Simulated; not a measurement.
Theory: DFT PBE, scalar-relativistic, plane waves, PAW. Settings: cutoff 420 eV, Γ-centred meshes spaced at most about 0.3 Å⁻¹, and about 0.25 Å⁻¹ or finer for metals (2π included), Gaussian smearing. No spin polarisation.

All energies are static (0 K, no zero-point motion).

Two relaxed structures of Li2ScS2:

A.

Space group P-3m1 (No. 164). a = 3.810 Å, b = 3.810 Å, c = 6.436 Å, α = 90.00°, β = 90.00°, γ = 120.00°
| atom | site | symmetry | x | y | z |
| --- | --- | --- | --- | --- | --- |
| Li | 2d | 3m. | 0.3333 | 0.6667 | 0.6326 |
| Sc | 1a | -3m. | 0.0000 | 0.0000 | 0.0000 |
| S | 2d | 3m. | 0.3333 | 0.6667 | 0.2389 |

B.

Space group P-3m1 (No. 164). a = 3.601 Å, b = 3.601 Å, c = 9.263 Å, α = 90.00°, β = 90.00°, γ = 120.00°
| atom | site | symmetry | x | y | z |
| --- | --- | --- | --- | --- | --- |
| Li | 2c | 3m. | 0.0000 | 0.0000 | 0.3158 |
| Sc | 1a | -3m. | 0.0000 | 0.0000 | 0.0000 |
| S | 2d | 3m. | 0.3333 | 0.6667 | 0.1698 |

**Question.** Which would you expect to be lower, and how large is the difference?

**Answer.** A is lower, by 101 meV/atom. A has space group P-3m1 (No. 164), 16.2 Å³/atom and no gap on its mesh; B has space group P-3m1 (No. 164), 20.8 Å³/atom and no gap. Counting S atoms around Li and Sc (those within 1.25 times the shortest such distance or 1.15 times the sum of covalent radii), A has Li 4, Sc 6 and B has Li 3, Sc 6. In A, Li is surrounded by 3 S at 2.35 Å, 1 S at 2.53 Å, 3 Li at 2.78 Å and 3 Sc at 3.23 Å; around Sc lie 6 S at 2.68 Å and 6 Li at 3.23 Å; around S lie 3 Li at 2.35 Å, 1 Li at 2.53 Å and 3 Sc at 2.68 Å. In B, Li has 3 S at 2.48 Å and 1 Sc at 2.92 Å; around Sc lie 6 S at 2.61 Å and 2 Li at 2.92 Å; around S lie 3 Li at 2.48 Å and 3 Sc at 2.61 Å. Both come from invented guesses.

No dispersion correction is applied, so the spacing and binding between layers, chains or molecules are poorly described (P-3m1 at 20.8 Å³/atom), and this can change margins and order among such cells. In P-3m1 at 16.2 Å³/atom, P-3m1 at 20.8 Å³/atom an odd number of electrons in the primitive cell allows no gap without spin; a larger cell or a magnetic state could open one. A magnetic state wasn't ruled out in cells without spin, among them P-3m1 at 16.2 Å³/atom, P-3m1 at 20.8 Å³/atom. Cells relaxed within their symmetry can be saddle points.
